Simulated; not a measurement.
Computed with DFT PBE, scalar-relativistic, plane waves, PAW. The screen uses 420 eV, coarse Γ-centred meshes (up to 0.6 Å⁻¹ on the start cell), Gaussian smearing of 0.2 eV, tolerances of 0.08 eV/Å and 0.8 GPa and 16 steps at most, with the symmetry of each start kept. No spin polarisation. Energies are free energies per atom, good to about 0.1 eV/atom between metallic cells, end volumes are rough, and groups of ends are read at 0.1 Å.

Two unrelaxed guesses for B3C2:

Cell 1.

```cif
data_structure
_symmetry_space_group_name_H-M 'P-62m'
_symmetry_Int_Tables_number 189
_cell_length_a 4.1031
_cell_length_b 4.1031
_cell_length_c 3.3035
_cell_angle_alpha 90.000
_cell_angle_beta 90.000
_cell_angle_gamma 120.000
_cell_volume 48.16
loop_
_atom_site_label
_atom_site_type_symbol
_atom_site_symmetry_multiplicity
_atom_site_Wyckoff_symbol
_atom_site_fract_x
_atom_site_fract_y
_atom_site_fract_z
_atom_site_occupancy
B1 B 3 f 0.43696 0.00000 0.00000 1
C1 C 2 c 0.33333 0.66667 0.00000 1
```

Cell 2.

```cif
data_structure
_symmetry_space_group_name_H-M 'Cmmm'
_symmetry_Int_Tables_number 65
_cell_length_a 2.6000
_cell_length_b 22.5000
_cell_length_c 3.3000
_cell_angle_alpha 90.000
_cell_angle_beta 90.000
_cell_angle_gamma 90.000
_cell_volume 193.05
loop_
_atom_site_label
_atom_site_type_symbol
_atom_site_symmetry_multiplicity
_atom_site_Wyckoff_symbol
_atom_site_fract_x
_atom_site_fract_y
_atom_site_fract_z
_atom_site_occupancy
B1 B 4 i 0.00000 0.63333 0.00000 1
B2 B 4 i 0.50000 0.66667 0.00000 1
B3 B 4 i 0.50000 0.73333 0.00000 1
C1 C 4 i 0.00000 0.56667 0.00000 1
C2 C 4 i 0.00000 0.96667 0.00000 1
```

Question: Compare their energies before and after the relaxation.

Answer: As given, cell 2 is lower by 1.86 eV/atom. Relaxed, cell 2 is lower by 0.36 eV/atom, so the order holds. Cell 1 goes from P-62m at 9.6 Å³/atom to P6/mmm at 17.6 Å³/atom and gains 2.14 eV/atom. Cell 2 goes from Cmmm at 9.7 Å³/atom to Cmmm at 10.1 Å³/atom and gains 0.64 eV/atom. The closest pair in cell 1 goes from B–C at 1.21 Å to B–C at 1.46 Å. The closest pair in cell 2 goes from B–C, B–B and C–C at 1.50 Å to C–C at 1.40 Å. At the end: counting C atoms around B (those within 1.25 times the shortest such distance or 1.15 times the sum of covalent radii, 1.27 where that leaves under three; a plus sign parts nearer from farther groups; the shortest distance is added where it exceeds 1.18 times the sum of covalent radii; a slash parts the counts of unlike sites), cell 1 has B 2 and cell 2 has B 1/2+1 from 3.0 Å/2+1+9 from 4.6 Å. Cell 2 holds B–B chains (shortest 1.65 Å) and C–C chains (shortest 1.40 Å); in cell 1 the shortest B–B distance is 2.53 Å and the shortest C–C distance is 2.92 Å.

Weakly bound directions are ill-defined at this level, which has no dispersion term (P6/mmm, Cmmm), and this can change margins and order among such cells.

Time and hardware: of two of the runs behind this (PBE cell relaxation; inputs of 5 to 10 atoms), the shorter needed 37 s of wall time and the longer 2.4 min, on one thread of Intel Xeon at 2.5 GHz (Skylake/Cascade Lake). Launch command: `dft run input.yaml --threads 1 --pin off --max-ram 2560MiB --backend cpu --events-out ev --progress --plain --runs-dir out`. The hosts were shared with other jobs. The program was a development build.
